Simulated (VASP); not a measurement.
# Si3Ge (R3m) in VASP: a series of runs

One crystal, Si3Ge, is run at these levels: r2SCAN, PBE; tasks: single point, relaxation of cell and atoms.

Everything below comes from runs of VASP 6.6.1. Logs are shortened: lines on timing, memory, paths and dates and some standing lists are left out, and cuts for length are marked.

### 1 Starting point

The structure is trigonal, space group R3m (No. 160). Conventional cell: a = 3.885 Å, b = 3.885 Å, c = 19.023 Å, α = 90.00°, β = 90.00°, γ = 120.00°. Si (site symmetry 3m) has 3 Si at 2.37 Å and 1 Ge at 2.40 Å as nearest neighbours. Around Si (site symmetry 3m) lie 1 Si at 2.35 Å and 3 Ge at 2.39 Å. Si (site symmetry 3m) is surrounded by 4 Si at 2.35 to 2.37 Å. Ge (site symmetry 3m) has 4 Si at 2.39 to 2.40 Å as nearest neighbours.

The cell was built by a generator and needn't be a form met in nature.

### 2 Single point, r2SCAN

POSCAR reads:

```
Si3Ge
1.0
    1.9426527489      1.1215910875      6.3409676203
   -1.9426527489      1.1215910875      6.3409676203
    0.0000000000     -2.2431821750      6.3409676203
Si Ge
3 1
Direct
    1.0013363433      0.0013363433      0.0013363433
    0.4987055952      0.4987055952      0.4987055952
    0.3750071689      0.3750071689      0.3750071689
    0.8749508926      0.8749508926      0.8749508926
```

INCAR.step1 reads:

```
SYSTEM = Si3Ge
PREC = Accurate
ENCUT = 520
ISMEAR = -1
SIGMA = 0.02
LREAL = .False.
LASPH = .True.
NELM = 100
NBANDS = 21
GGA = PE
ALGO = Normal
EDIFF = 1E-4
LWAVE = .True.
LCHARG = .False.
```

INCAR.step2 reads:

```
SYSTEM = Si3Ge
PREC = Accurate
ENCUT = 520
EDIFF = 1E-7
ISMEAR = -1
SIGMA = 0.02
LREAL = .False.
LASPH = .True.
NELM = 100
ALGO = Normal
ISIF = 2
LWAVE = .False.
LCHARG = .True.
METAGGA = R2SCAN
LMIXTAU = .True.
LELF = .True.
LVHAR = .True.
NBANDS = 21
ISTART = 1
```

KPOINTS reads:

```
regular mesh
0
Gamma
  8 8 8
  0 0 0
```

Potentials or basis: VASP PAW PBE potentials, release 64 (Si, Ge_d).

Launch:

```
$ cat potpaw_PBE.64/Si/POTCAR potpaw_PBE.64/Ge_d/POTCAR > POTCAR
$ cp INCAR.step1 INCAR
$ mpirun -np 1 vasp_std > vasp.out
$ cp INCAR.step2 INCAR
$ mpirun -np 1 vasp_std > vasp.out
```

OUTCAR:

```text
SYSTEM = Si3Ge
   PREC = Accurate
   ENCUT = 520
   EDIFF = 1E-7
   ISMEAR = -1
   LREAL = .False.
   LASPH = .True.
   NELM = 100
   ISIF = 2
   METAGGA = R2SCAN
   ISTART = 1

 ion  position               nearest neighbor table
   1  0.001  0.001  0.001-   3 2.37   3 2.37   3 2.37   4 2.40
   2  0.499  0.499  0.499-   3 2.35   4 2.39   4 2.39   4 2.39
   3  0.375  0.375  0.375-   2 2.35   1 2.37   1 2.37   1 2.37
   4  0.875  0.875  0.875-   2 2.39   2 2.39   2 2.39   1 2.40

  LATTYP: Found a trigonal (rhomboedric) cell.
 ALAT       =     6.7260491101
 COS(alpha) =     0.8331599614

  Lattice vectors:

 A1 = (   1.9426527489,   1.1215910875,   6.3409676203)
 A2 = (  -1.9426527489,   1.1215910875,   6.3409676203)
 A3 = (   0.0000000000,  -2.2431821750,   6.3409676203)

Analysis of symmetry for initial positions (statically):
=====================================================================
 Subroutine PRICEL returns:
 Original cell was already a primitive cell.

 Routine SETGRP: Setting up the symmetry group for a
 trigonal (rhombohedral) supercell.

 Subroutine GETGRP returns: Found  6 space group operations
 (whereof  6 operations were pure point group operations)
 out of a pool of 12 trial point group operations.

The static configuration has the point symmetry C_3v.

Analysis of symmetry for dynamics (positions and initial velocities):
=====================================================================
 Subroutine PRICEL returns:
 Original cell was already a primitive cell.

 Routine SETGRP: Setting up the symmetry group for a
 trigonal (rhombohedral) supercell.

 Subroutine GETGRP returns: Found  6 space group operations
 (whereof  6 operations were pure point group operations)
 out of a pool of 12 trial point group operations.

The dynamic configuration has the point symmetry C_3v.

 Subroutine INISYM returns: Found  6 space group operations
 (whereof  6 operations are pure point group operations),
 and found     1 'primitive' translations

----------------------------------------------------------------------------------------

                                     Primitive cell

  volume of cell :      82.8966

  direct lattice vectors                    reciprocal lattice vectors
     1.942652749  1.121591087  6.340967620     0.257380018  0.148598423  0.052568213
    -1.942652749  1.121591087  6.340967620    -0.257380018  0.148598423  0.052568213
     0.000000000 -2.243182175  6.340967620     0.000000000 -0.297196846  0.052568213

  length of vectors
     6.726049110  6.726049110  6.726049110     0.301810176  0.301810176  0.301810176

  position of ions in fractional coordinates (direct lattice)
     0.001336343  0.001336343  0.001336343
     0.498705595  0.498705595  0.498705595
     0.375007169  0.375007169  0.375007169
     0.874950893  0.874950893  0.874950893

  ion indices of the primitive-cell ions
   primitive index   ion index
                 1           1
                 2           2
                 3           3
                 4           4

----------------------------------------------------------------------------------------

 KPOINTS: regular mesh

Automatic generation of k-mesh.
 Grid dimensions read from file:
 generate k-points for:    8    8    8

 Generating k-lattice:

  Cartesian coordinates                     Fractional coordinates (reciprocal lattice)
     0.032172502  0.018574803  0.006571027     0.125000000  0.000000000  0.000000000
    -0.032172502  0.018574803  0.006571027     0.000000000  0.125000000  0.000000000
     0.000000000 -0.037149606  0.006571027     0.000000000  0.000000000  0.125000000

  Length of vectors
     0.037726272  0.037726272  0.037726272

  Shift w.r.t. Gamma in fractional coordinates (k-lattice)
     0.000000000  0.000000000  0.000000000

 Subroutine IBZKPT returns following result:
 ===========================================

 Found     65 irreducible k-points:

 Following reciprocal coordinates:
            Coordinates               Weight
  0.000000  0.000000  0.000000      1.000000
  0.125000  0.000000  0.000000      6.000000
  0.250000  0.000000  0.000000      6.000000
  0.375000  0.000000  0.000000      6.000000
  0.500000  0.000000  0.000000      3.000000
  0.125000  0.125000  0.000000      6.000000
[... 16 lines left out ...]
  0.250000  0.125000  0.125000      6.000000
  0.375000  0.125000  0.125000      6.000000
 [... further k-points ...]
   k-points           NKPTS =     65   k-points in BZ     NKDIM =     65   number of bands    NBANDS=     21
   number of dos      NEDOS =    301   number of ions     NIONS =      4
   total plane-waves  NPLWV = 125000
   dimension x,y,z NGX =    50 NGY =   50 NGZ =   50
   dimension x,y,z NGXF=   100 NGYF=  100 NGZF=  100
   ions per type =               3   1
   NGX,Y,Z   is equivalent  to a cutoff of  12.36, 12.36, 12.36 a.u.
   NGXF,Y,Z  is equivalent  to a cutoff of  24.72, 24.72, 24.72 a.u.
 SYSTEM =  Si3Ge
   PREC   = accura    normal or accurate (medium, high low for compatibility)
   ISTART =      1    job   : 0-new  1-cont  2-samecut
   ICHARG =      0    charge: 1-file 2-atom 10-const
   ISPIN  =      1    spin polarized calculation?
   LNONCOLLINEAR =      F non collinear calculations
   LSORBIT =      F    spin-orbit coupling
   LASPH  =      T    aspherical Exc in radial PAW
   ENCUT  =  520.0 eV  38.22 Ry    6.18 a.u.  12.51 12.51 12.51*2*pi/ulx,y,z
   NELM   =    100;   NELMIN=  2; NELMDL=  0     # of ELM steps
   EDIFF  = 0.1E-06   stopping-criterion for ELM
   LREAL  =      F    real-space projection
   EDIFFG = 0.1E-05   stopping-criterion for IOM
   NSW    =      0    number of steps for IOM
   IBRION =     -1    ionic relax: 0-MD 1-quasi-New 2-CG
   NFREE  =      0    steps in history (QN), initial steepest desc. (CG)
   ISIF   =      2    stress and relaxation
   ISYM   =      2    0-nonsym 1-usesym 2-fastsym
   POTIM  = 0.5000    time-step for ionic-motion
   TEBEG  =    0.0;   TEEND  =   0.0 temperature during run
   PSTRESS=    0.0 pullay stress
   NELECT =      26.0000    total number of electrons
   NUPDOWN=      -1.0000    fix difference up-down
   EMIN   =  10.00;   EMAX   =-10.00  energy-range for DOS
   EFERMI =   0.00;   METHOD = LEGACY
   ISMEAR =    -1;   SIGMA  =   0.02  broadening in eV -4-tet -1-fermi 0-gaus
   EFERMI_NEDOS =   21; number of points for ismear=-14 and -15
   IALGO  =     38    algorithm
   IMIX   =      4    mixing-type and parameters
     AMIX     =   0.40;   BMIX     =  1.00
     AMIX_MAG =   1.60;   BMIX_MAG =  1.00
  volume/ion in A,a.u.               =      20.72       139.85
  Fermi-wavevector in a.u.,A,eV,Ry     =   1.112296  2.101935 16.833166  1.237203
  Thomas-Fermi vector in A             =   2.248869
   LORBIT       =      0    0 simple, 1 ext, 2 COOP (PROOUT), +10 PAW based schemes
   METAGGA = R2SCAN    functional components
   LHFCALC =     F    Hartree Fock is set to
   AEXX    =    0.0000 exact exchange contribution
   IVDW    =     0    specifies the selected vdW correction
   LEPSILON=     F    determine dielectric tensor
   LRPA    =     F    only Hartree local field effects (RPA)
 non-spin polarized calculation
  energy-cutoff  :      520.00
  volume of cell :       82.90
 maximum number of plane-waves:      2253
   NGX = 25   NGY = 25   NGZ = 25

 number of electron      26.0000007 magnetization

 Free energy of the ion-electron system (eV)
  ---------------------------------------------------
  ext. energy  EPLUGINS =         0.00000000
  ---------------------------------------------------
  free energy    TOTEN  =       -40.15575653 eV

  energy without entropy =      -40.15575653  energy(sigma->0) =      -40.15575653

 E-fermi :   5.8505     XC(G=0): -10.1122

 val. band max:        5.4805891171   @ k =   0.0000   0.0000   0.0000
 cond. band min:       6.2529169451   @ k =  -0.3750  -0.3750   0.2500
 fundamental gap:      0.7723278280
 Fermi energy:         5.8504966097

 k-point     1 :       0.0000    0.0000    0.0000
  band No.  band energies     occupation
      1     -19.3971      2.00000
      2     -19.3930      2.00000
      3     -19.3930      2.00000
      4     -19.3610      2.00000
      5     -19.3610      2.00000
      6      -7.2779      2.00000
[... 13 lines left out ...]
     20       9.1682      0.00000
     21      13.5633      0.00000

 k-point     2 :       0.1250    0.0000    0.0000
  band No.  band energies     occupation
      1     -19.3966      2.00000
      2     -19.3930      2.00000
      3     -19.3919      2.00000
      4     -19.3614      2.00000
      5     -19.3606      2.00000
      6      -7.0852      2.00000
[... 13 lines left out ...]
     20       9.8307      0.00000
     21      12.9856      0.00000

 k-point     3 :       0.2500    0.0000    0.0000
  band No.  band energies     occupation
      1     -19.3970      2.00000
      2     -19.3916      2.00000
      3     -19.3894      2.00000
      4     -19.3624      2.00000
      5     -19.3595      2.00000
      6      -6.5167      2.00000
[... 13 lines left out ...]
     20      11.3430      0.00000
     21      12.7451      0.00000

 k-point     4 :       0.3750    0.0000    0.0000
  band No.  band energies     occupation
      1     -19.3983      2.00000
      2     -19.3894      2.00000
      3     -19.3872      2.00000
      4     -19.3633      2.00000
      5     -19.3581      2.00000
      6      -5.6148      2.00000
[... 13 lines left out ...]
     20      12.4668      0.00000
     21      12.6197      0.00000

 k-point     5 :       0.5000    0.0000    0.0000
  band No.  band energies     occupation
      1     -19.3989      2.00000
      2     -19.3885      2.00000
      3     -19.3863      2.00000
      4     -19.3636      2.00000
      5     -19.3574      2.00000
      6      -4.6868      2.00000
[... 13 lines left out ...]
     20      11.6027      0.00000
     21      12.1572      0.00000

 k-point     6 :       0.1250    0.1250    0.0000
  band No.  band energies     occupation
      1     -19.3966      2.00000
      2     -19.3930      2.00000
      3     -19.3919      2.00000
      4     -19.3614      2.00000
      5     -19.3606      2.00000
      6      -7.0686      2.00000
[... 13 lines left out ...]
     20      10.1194      0.00000
     21      13.1488      0.00000

 k-point     7 :       0.2500    0.1250   -0.0000
  band No.  band energies     occupation
      1     -19.3962      2.00000
      2     -19.3929      2.00000
      3     -19.3898      2.00000
      4     -19.3621      2.00000
      5     -19.3600      2.00000
      6      -6.6721      2.00000
[... 13 lines left out ...]
     20      11.6700      0.00000
     21      12.0388      0.00000
[... 291 lines left out ...]
      1     -19.3951      2.00000
      2     -19.3894      2.00000
      3     -19.3877      2.00000
      4     -19.3619      2.00000
      5     -19.3596      2.00000
      6      -4.4047      2.00000
[... 13 lines left out ...]
     20      13.0919      0.00000
     21      13.5541      0.00000

 k-point    21 :       0.5000    0.5000    0.0000
  band No.  band energies     occupation
      1     -19.3988      2.00000
      2     -19.3885      2.00000
      3     -19.3863      2.00000
      4     -19.3636      2.00000
      5     -19.3574      2.00000
      6      -4.9305      2.00000
[... 13 lines left out ...]
     20      16.0112      0.00000
     21      16.0249      0.00000

 k-point    22 :       0.1250    0.1250    0.1250
  band No.  band energies     occupation
      1     -19.3971      2.00000
      2     -19.3930      2.00000
      3     -19.3930      2.00000
      4     -19.3610      2.00000
      5     -19.3610      2.00000
      6      -7.2267      2.00000
[... 13 lines left out ...]
     20       9.2008      0.00000
     21      13.6305      0.00000

 k-point    23 :       0.2500    0.1250    0.1250
  band No.  band energies     occupation
      1     -19.3966      2.00000
      2     -19.3930      2.00000
      3     -19.3919      2.00000
      4     -19.3615      2.00000
      5     -19.3606      2.00000
      6      -6.9999      2.00000
[... 13 lines left out ...]
     20       9.7768      0.00000
     21      12.5893      0.00000

 k-point    24 :       0.3750    0.1250    0.1250
  band No.  band energies     occupation
      1     -19.3970      2.00000
      2     -19.3916      2.00000
      3     -19.3894      2.00000
      4     -19.3624      2.00000
      5     -19.3595      2.00000
      6      -6.3960      2.00000
[... 13 lines left out ...]
     20      11.3260      0.00000
     21      12.6150      0.00000

 [... further k-points ...]

------------------------ aborting loop because EDIFF is reached ----------------------------------------

  FORCE on cell =-STRESS in cart. coord.  units (eV):
  Direction    XX          YY          ZZ          XY          YZ          ZX
  --------------------------------------------------------------------------------------
  -------------------------------------------------------------------------------------
  Total       -0.0708140     -0.0708140     -0.0721040      0.0000000      0.0000000      0.0000000
  in kB       -1.3686533     -1.3686533     -1.3935841      0.0000000      0.0000000      0.0000000
  external PRESSURE =      -1.3769636 kB  Pullay stress =       0.0000000 kB

 VOLUME and BASIS-vectors are now :
 -----------------------------------------------------------------------------
  energy-cutoff  :      520.00
  volume of cell :       82.90
      direct lattice vectors                 reciprocal lattice vectors
     1.942652749  1.121591087  6.340967620     0.257380018  0.148598423  0.052568213
    -1.942652749  1.121591087  6.340967620    -0.257380018  0.148598423  0.052568213
     0.000000000 -2.243182175  6.340967620     0.000000000 -0.297196846  0.052568213

 POSITION                                       TOTAL-FORCE (eV/Angst)
 -----------------------------------------------------------------------------------
      0.00000      0.00000      0.02542         0.000000     -0.000000      0.016382
      0.00000      0.00000      9.48683         0.000000     -0.000000     -0.018737
      0.00000      0.00000      7.13372         0.000000     -0.000000     -0.000539
      0.00000      0.00000     16.64411         0.000000      0.000000      0.002894
 -----------------------------------------------------------------------------------
    total drift:                               -0.000000      0.000000      0.001028

  FREE ENERGIE OF THE ION-ELECTRON SYSTEM (eV)
  ---------------------------------------------------
  free  energy   TOTEN  =       -40.1557565340 eV

  energy  without entropy=      -40.1557565340  energy(sigma->0) =      -40.15575653
```

Run time: 11 min. Hardware: 1 thread of Intel Xeon Platinum 8559C (Emerald Rapids), shared host; peak memory 0.43 GiB.

Results:

```yaml
Free_energy: -40.1558 eV
Pressure: -0.1 GPa
Largest_force: 0.019 eV/Å
Band_gap_on_the_k_mesh: 0.77 eV, indirect (least direct gap 1.45 eV)
```

Forces in eV/Å, atoms in the order of the input:
```
Si   0.000  0.000  0.016
Si   0.000  0.000 -0.019
Si   0.000  0.000 -0.001
Ge   0.000  0.000  0.003
```

Caveat: the PAW data sets were made with another functional, which shifts forces and pressure a little. A k mesh can miss the band edges.

(Continued in part 2 of 3.)
